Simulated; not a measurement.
# Zn2TeS: how the settings move a single-point run

Question: which choices in the input matter for Zn2TeS? The cell is built on a prototype (ordering on zincblende) and needn't be the phase found in nature.

Program: an electronic-structure code. Level of theory: reference: DFT, HSE06, plane waves, PAW. These are calculated values, not measurements.

6 further runs of the same task are left out: 1 for a known fault of the program, 5 that didn't finish.

## 1. The starting structure

Symmetry: P-4m2, No. 115, tetragonal system. Conventional cell: a = 4.082 Å, b = 4.082 Å, c = 5.724 Å, α = 90.00°, β = 90.00°, γ = 90.00°. Around S (site symmetry -4m2) lie 4 Zn at 2.39 Å. Around Zn (site symmetry 2mm) lie 2 S at 2.39 Å and 2 Te at 2.60 Å. Around Te (site symmetry -4m2) lie 4 Zn at 2.60 Å.

Structure file:

```cif
data_structure
_symmetry_space_group_name_H-M 'P 1'
_symmetry_Int_Tables_number 1
_cell_length_a 4.0825
_cell_length_b 4.0825
_cell_length_c 5.7243
_cell_angle_alpha 90.000
_cell_angle_beta 90.000
_cell_angle_gamma 90.000
_cell_volume 95.40
loop_
_atom_site_label
_atom_site_type_symbol
_atom_site_fract_x
_atom_site_fract_y
_atom_site_fract_z
_atom_site_occupancy
S1 S 0.00000 0.00000 0.00000 1
Zn1 Zn 0.00000 0.50000 0.78134 1
Te1 Te 0.50000 0.50000 0.50000 1
Zn2 Zn 0.50000 0.00000 0.21866 1
```

## 2. Reference

Contents of input.yaml:

```yaml
crystal:
  lattice:
    - [4.0824694091, 0.0, 0.0]
    - [0.0, 4.0824694091, 0.0]
    - [0.0, 0.0, 5.7243019582]
  atoms:
    - { symbol: S, position: [0.0, 0.0, 0.0] }
    - { symbol: Zn, position: [0.0, 0.5, 0.7813421481] }
    - { symbol: Te, position: [0.5, 0.5, 0.5] }
    - { symbol: Zn, position: [0.5, 0.0, 0.2186578519] }
kpoints:
  mp_grid: { grid: [4, 4, 2] }
hamiltonian:
  xc: hse06
scf:
  occupations: { method: fixed }
  n_extra_bands: 5
output:
  forces: true
  stress: true
  eigenvalues: true
  write_density: true
  write_potential: true
  elf: true
  volumetric_format: npy
```

Command:

```console
$ dft run input.yaml --threads 4 --pin off --max-ram 3686MiB --backend cpu --events-out ev --progress --plain --runs-dir out
```

Log, shortened:

```text
Warning: output.stress: scf.convergence.dr2_threshold = 1e-7 eV (the SCF's general default) is looser than the 4e-10 eV advised for a printed stress (1e-10 eV for each atom of the cell: 4). What an SCF threshold leaves in a stress goes as its square root, and in the free energy as the [...]
Warning: output.stress: scf.exx.energy_threshold = 1e-6 eV is looser than the 4e-8 eV advised for a stress under a hybrid functional (1e-8 eV for each atom of the cell: 4). Every SCF of the exchange loop can meet its threshold on dr2 while the loop round them stops early: no threshold on [...]
Warning: RAYON_NUM_THREADS=4 ignored (pool sized by the plan → 4); use --threads N
scf.n_extra_bands = 5 over 23 filled bands (N_el = 46.0): the run solves 28 bands
[...]
Pseudopotentials: kind: paw
Pseudopotential: S, paw, valence charge 6, recommended cutoff 420 eV (normal), S.paw
Pseudopotential: Zn, paw, valence charge 12, recommended cutoff 420 eV (normal), Zn.paw
Pseudopotential: Te, paw, valence charge 16, recommended cutoff 420 eV (normal), Te.paw
Functional definition: HSE06
[...]
davidson cushion auto → on  (no smearing: the cushion is to keep the highest requested band from converging to the state above it; pin scf.eigensolver.cushion to override)
Crystal: 4 atoms, lattice volume = 95.404 Å³
Basis set: ecut = 420 eV, 1875 PW (Γ), exchange–correlation on 60×60×80 points (8 copies of the dense FFT grid, shifted against one another)
Bands: 28, of which v1, the nominal top of the filled ones, is band 23 counted from 1 (22 counted from 0)
Symmetry: 8 space group operations
Space group: P-4m2 (ITA 115), of the structure as read, at distance tolerance 4.6e-5 Å
k-points: 12 of 32
[...]
SCF iter   1: F=—  HF=-14522.334686 eV  |F-HF|=—  |Δ(HF+E_count)|=         —  Δρ=1.94e-3  dr2=3.49e-3  ethr=1.77e-3  ⟨swp⟩=9.6  Hψ=1672  notcnv=0
[...]
SCF 1 stopped early in 3 iterations: F = -14522.334851 eV  dr2 = 6.10e-5
[...]
Frozen-core exchange: fock
[...]
SCF 2 stopped early in 6 iterations: F = -14527.599878 eV  dr2 = 5.78e-6
[...]
hybrid outer 1: dexx = +2.345e-2 eV, tail = 1.33e-4 eV
[...]
Frozen-core exchange: fock
[...]
SCF iter   6: F=-14527.598886 eV  HF=-14527.598886 eV  |F-HF|=5.46e-12  |Δ(HF+E_count)|=   1.66e-9  Δρ=3.21e-7  dr2=3.31e-10  ethr=1.03e-11  ⟨swp⟩=3.0  Hψ=859  notcnv=0
[...]
hybrid outer 2: dexx = +2.204e-6 eV, tail = 3.86e-8 eV, Δε = 5.75e-3 eV (about 1.47e-4 eV left of the loop's levels), ΔF = 6.06e-4 eV/Å (tail 2.15e-4)
hybrid SCF converged: 2 outer / 12 inner (+3 warm-up), last move |dexx| = 2.20e-6 eV, tail = 3.86e-8 eV
Stability not checked: this state was not tested for a lower state beside it, because the functional holds exact exchange (a hybrid, or Hartree-Fock), whose exchange loop this test does not read (fock_operator; see scf.lower_state_search)
Free energy (F): -14527.598886 eV
Frozen-core exchange: fock
[...]
E sigma→0 (E₀):  -14527.598886 eV
Fermi energy:    6.257588 eV
[...]
--- Forces (eV/Å), atoms counted from 1 ---
  atom   1  S      0.00000000     0.00000000     0.00000000
  atom   2  Zn     0.00000000     0.00000000    -0.00433559
  atom   3  Te     0.00000000     0.00000000     0.00000000
  atom   4  Zn     0.00000000     0.00000000     0.00433559
[...]
--- Stress (GPa, compression-positive) ---
        1.219657       0.000000       0.000000
        0.000000       1.219657       0.000000
       -0.000000       0.000000       0.921685
  P = ⅓ Tr σ = 1.1203 GPa (11.203 kbar)
--- Band table (eV; the first three rows and the last of 12) ---
  k-point 0: bands = ["-31.8906", "-31.8906", "-31.8869", "-31.8619", "-31.8460", "-8.1749", "-5.7678", "-2.4512", "-2.4512", "-2.4406", "-2.3232", "-2.2439", "-2.2439", "-2.1570", "-2.1497", "-2.1004", "-1.8144", "0.8093", "3.2923", "3.2923", "5.8744", "6.2576", "6.2576", "8.1769", [...]
[...]
```

Wall time 21 s (4 threads of an Arm CPU, shared host); peak memory 1.3 GiB.

## 3. Variant: singularity regularized

input.yaml: that of step 2 with these lines changed.

```diff
@@ -17,2 +17,3 @@
   n_extra_bands: 5
+  exx: { singularity: regularized }
 output:
@@ -21,5 +22 @@
   eigenvalues: true
-  write_density: true
-  write_potential: true
-  elf: true
-  volumetric_format: npy
```

Command:

```console
$ dft run input.yaml --threads 4 --pin off --max-ram 3686MiB --backend cpu --events-out ev --progress --plain --runs-dir out
```

Log, shortened:

```text
Warning: output.stress: scf.convergence.dr2_threshold = 1e-7 eV (the SCF's general default) is looser than the 4e-10 eV advised for a printed stress (1e-10 eV for each atom of the cell: 4). What an SCF threshold leaves in a stress goes as its square root, and in the free energy as the [...]
Warning: output.stress: scf.exx.energy_threshold = 1e-6 eV is looser than the 4e-8 eV advised for a stress under a hybrid functional (1e-8 eV for each atom of the cell: 4). Every SCF of the exchange loop can meet its threshold on dr2 while the loop round them stops early: no threshold on [...]
Warning: RAYON_NUM_THREADS=4 ignored (pool sized by the plan → 4); use --threads N
scf.n_extra_bands = 5 over 23 filled bands (N_el = 46.0): the run solves 28 bands
[...]
Pseudopotentials: kind: paw
Pseudopotential: S, paw, valence charge 6, recommended cutoff 420 eV (normal), S.paw
Pseudopotential: Zn, paw, valence charge 12, recommended cutoff 420 eV (normal), Zn.paw
Pseudopotential: Te, paw, valence charge 16, recommended cutoff 420 eV (normal), Te.paw
Functional definition: HSE06
[...]
Frozen-core exchange: fock
[...]
SCF iter   6: F=-14527.600485 eV  HF=-14527.600485 eV  |F-HF|=0.00e0  |Δ(HF+E_count)|=   1.59e-9  Δρ=3.13e-7  dr2=3.25e-10  ethr=1.01e-11  ⟨swp⟩=3.0  Hψ=859  notcnv=0
[...]
hybrid outer 2: dexx = +2.204e-6 eV, tail = 3.90e-8 eV, Δε = 5.75e-3 eV (about 1.48e-4 eV left of the loop's levels), ΔF = 5.85e-4 eV/Å (tail 2.09e-4)
hybrid SCF converged: 2 outer / 12 inner (+3 warm-up), last move |dexx| = 2.20e-6 eV, tail = 3.90e-8 eV
Stability not checked: this state was not tested for a lower state beside it, because the functional holds exact exchange (a hybrid, or Hartree-Fock), whose exchange loop this test does not read (fock_operator; see scf.lower_state_search)
Free energy (F): -14527.600485 eV
Frozen-core exchange: fock
[...]
E sigma→0 (E₀):  -14527.600485 eV
Fermi energy:    6.256788 eV
[...]
--- Forces (eV/Å), atoms counted from 1 ---
  atom   1  S      0.00000000     0.00000000     0.00000000
  atom   2  Zn     0.00000000     0.00000000    -0.00399022
  atom   3  Te     0.00000000     0.00000000     0.00000000
  atom   4  Zn     0.00000000     0.00000000     0.00399022
[...]
--- Stress (GPa, compression-positive) ---
        1.219500       0.000000       0.000000
        0.000000       1.219500       0.000000
        0.000000       0.000000       0.888881
  P = ⅓ Tr σ = 1.1093 GPa (11.093 kbar)
--- Band table (eV; the first three rows and the last of 12) ---
[... band rows left out ...]
[...]
```

It took 20 s on 4 threads of an Arm CPU, shared host; peak memory 1.3 GiB.

The run with the changed singularity converges; its total energy is not set against the reference here.

## 4. Changing settings: mp_grid.grid [5, 5, 5]

input.yaml: that of step 2 with these lines changed.

```diff
@@ -11,3 +11,3 @@
 kpoints:
-  mp_grid: { grid: [4, 4, 2] }
+  mp_grid: { grid: [5, 5, 5] }
 hamiltonian:
@@ -21,5 +21 @@
   eigenvalues: true
-  write_density: true
-  write_potential: true
-  elf: true
-  volumetric_format: npy
```

Command:

```console
$ dft run input.yaml --threads 4 --pin off --max-ram 3686MiB --backend cpu --events-out ev --progress --plain --runs-dir out
```

Log, shortened:

```text
Warning: output.stress: scf.convergence.dr2_threshold = 1e-7 eV (the SCF's general default) is looser than the 4e-10 eV advised for a printed stress (1e-10 eV for each atom of the cell: 4). What an SCF threshold leaves in a stress goes as its square root, and in the free energy as the [...]
Warning: output.stress: scf.exx.energy_threshold = 1e-6 eV is looser than the 4e-8 eV advised for a stress under a hybrid functional (1e-8 eV for each atom of the cell: 4). Every SCF of the exchange loop can meet its threshold on dr2 while the loop round them stops early: no threshold on [...]
Warning: RAYON_NUM_THREADS=4 ignored (pool sized by the plan → 4); use --threads N
scf.n_extra_bands = 5 over 23 filled bands (N_el = 46.0): the run solves 28 bands
[...]
Pseudopotentials: kind: paw
Pseudopotential: S, paw, valence charge 6, recommended cutoff 420 eV (normal), S.paw
Pseudopotential: Zn, paw, valence charge 12, recommended cutoff 420 eV (normal), Zn.paw
Pseudopotential: Te, paw, valence charge 16, recommended cutoff 420 eV (normal), Te.paw
Functional definition: HSE06
[...]
Frozen-core exchange: fock
[...]
SCF iter   6: F=-14527.635117 eV  HF=-14527.635117 eV  |F-HF|=1.46e-11  |Δ(HF+E_count)|=   3.38e-9  Δρ=3.09e-7  dr2=3.92e-10  ethr=1.57e-11  ⟨swp⟩=3.0  Hψ=1441  notcnv=0
[...]
hybrid outer 2: dexx = +2.469e-6 eV, tail = 5.58e-8 eV, Δε = 5.72e-3 eV (about 1.65e-4 eV left of the loop's levels), ΔF = 5.60e-4 eV/Å (tail 2.25e-4)
hybrid SCF converged: 2 outer / 12 inner (+3 warm-up), last move |dexx| = 2.47e-6 eV, tail = 5.58e-8 eV
Stability not checked: this state was not tested for a lower state beside it, because the functional holds exact exchange (a hybrid, or Hartree-Fock), whose exchange loop this test does not read (fock_operator; see scf.lower_state_search)
Free energy (F): -14527.635117 eV
Frozen-core exchange: fock
[...]
E sigma→0 (E₀):  -14527.635117 eV
Fermi energy:    6.256479 eV
[...]
--- Forces (eV/Å), atoms counted from 1 ---
  atom   1  S      0.00000000     0.00000000     0.00000000
  atom   2  Zn     0.00000000     0.00000000     0.00094954
  atom   3  Te     0.00000000     0.00000000     0.00000000
  atom   4  Zn    -0.00000000     0.00000000    -0.00094954
[...]
--- Stress (GPa, compression-positive) ---
        1.046357       0.000000      -0.000000
        0.000000       1.046357       0.000000
       -0.000000       0.000000       1.009963
  P = ⅓ Tr σ = 1.0342 GPa (10.342 kbar)
--- Band table (eV; the first three rows and the last of 18) ---
[... band rows left out ...]
[...]
```

Wall time 54 s (4 threads of an Arm CPU, shared host); peak memory 2.8 GiB.

Changing the k-point mesh moves the energy by -9.1 meV/atom. Sampling errors of the energy have no fixed sign.

## 5. Comparison

| run | ending | energy change | pressure (GPa) | gap (eV) | force (eV/Å) | cycles | time |
| --- | --- | --- | --- | --- | --- | --- | --- |
| reference | converged | 0 | 1.1 | 1.92 | 0.00 | 15 | 21 s |
| 1: singularity regularized | converged | - | 1.1 | 1.92 | 0.00 | 15 | 20 s |
| 2: mp_grid.grid [5, 5, 5] | converged | -9.1 meV/atom | 1.0 | 1.91 | 0.00 | 15 | 54 s |

Times don't compare one to one where runs were asked for different outputs or read a saved state (see the inputs); cycles may leave out searches for a lower state.

Residual by cycle in the longest SCF loop of each run; runs are numbered as in the table. The quantity is the density residual dr2, in eV.

| cycle | reference | run 1 | run 2 |
| --- | --- | --- | --- |
| 1 | 0.194 | 0.194 | 0.194 |
| 2 | 0.0134 | 0.0134 | 0.0134 |
| 3 | 0.009 | 0.009 | 0.00899 |
| 4 | 0.00148 | 0.00148 | 0.00148 |
| 5 | 4.4e-4 | 4.4e-4 | 4.5e-4 |
| 6 | 5.8e-6 | 5.8e-6 | 5.6e-6 |

What this shows: «mp_grid.grid [5, 5, 5]» moves the energy by -9.1 meV/atom. Of the variants the dearest is «mp_grid.grid [5, 5, 5]» (54 s), the cheapest «singularity regularized» (20 s), on a shared host. The gap of the reference lacks spin-orbit coupling, though the cell holds Te.
